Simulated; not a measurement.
# K2FeCuC6N6: ⁵⁷Fe Mössbauer parameters

Cell: a COD entry, ions relaxed with PBE at fixed cell.

Space group Fm-3m (No. 225); a = 9.9900 Å.

```
site  Wyckoff  site symmetry       x       y       z
   K       8c           -43m  0.2500  0.2500  0.2500
  Fe       4a           m-3m  0.0000  0.0000  0.0000
  Cu       4b           m-3m  0.5000  0.5000  0.5000
   C      24e           4m.m  0.1828  0.5000  0.5000
   N      24e           4m.m  0.2998  0.5000  0.5000
```

One atom of each set is listed; the run and its k-mesh use a cell of 16 atoms with edges of 7.06, 7.06, 7.06 Å.

The numbers come from a DFT calculation (r2SCAN, plane waves and PAW, scalar-relativistic, collinear spin, 500 eV cutoff, Γ-centred 6×6×6 k-points, Fermi–Dirac smearing 0.05 eV). Start moments as typed (μB): 3 on each Fe, none on the rest.

Isomer shifts (against α-Fe) follow from the electron density at the nucleus, δ = α(ρ − ρ₀), with α = -0.330 mm s⁻¹ a₀³ and ρ₀ = 14889.24 a₀⁻³ from a line fitted to 9 measured compounds at this level of theory (rms miss 0.08 mm/s). ΔE_Q = ½eQV_zz(1 + η²/3)^½ with Q = 0.160 b for the 14.4 keV state. B_c is the Fermi-contact field along the atom's own moment; orbital and dipolar fields are not included.

Task: Where do the absorption lines lie when the magnetic splitting is averaged out (above the ordering temperature, with the gradients of this state)?

Result: Fe (1 atom a cell): δ = -0.40, |ΔE_Q| = 0.00 mm/s, a single line at -0.40 mm/s.

The largest force is 0.9 eV/Å, so the atoms aren't at the calculated equilibrium and relaxing them would move these values. The program didn't check the stability of this electronic state in full, so a lower one may lie near. Semilocal functionals can leave a metal where correlation in the d or f shell opens a gap in the real compound, and that would change the values at and beside Cu and Fe. The database entry as given showed forces above 3 eV/Å or a pressure above 30 GPa, though relaxing it moves no atom far. The run lost most of its start moments on Fe; a state with other moments may lie lower. All moments are parallel here, as the start or the cell imposes; many such compounds order antiparallel, where fields and spin densities carried over to other atoms largely cancel. The magnetic order is the one that the run reached from its start moments, not necessarily the measured one (the real compound may not order at all). Shifts outside the range of the fitted compounds (-0.1 to 1.5 mm/s for Fe) are extrapolations. Semilocal functionals underestimate the core's spin polarisation, so contact fields of ionic iron come out too small in magnitude.

Timing: the run behind this (16 atoms in its input) took 3.1 min (wall time) on one thread of Arm Neoverse V2. The command was `dft run input.yaml --threads 1 --pin off --max-ram 3072MiB --backend cpu --events-out ev --progress --plain --runs-dir out`. The host was shared, and the program was a development build.
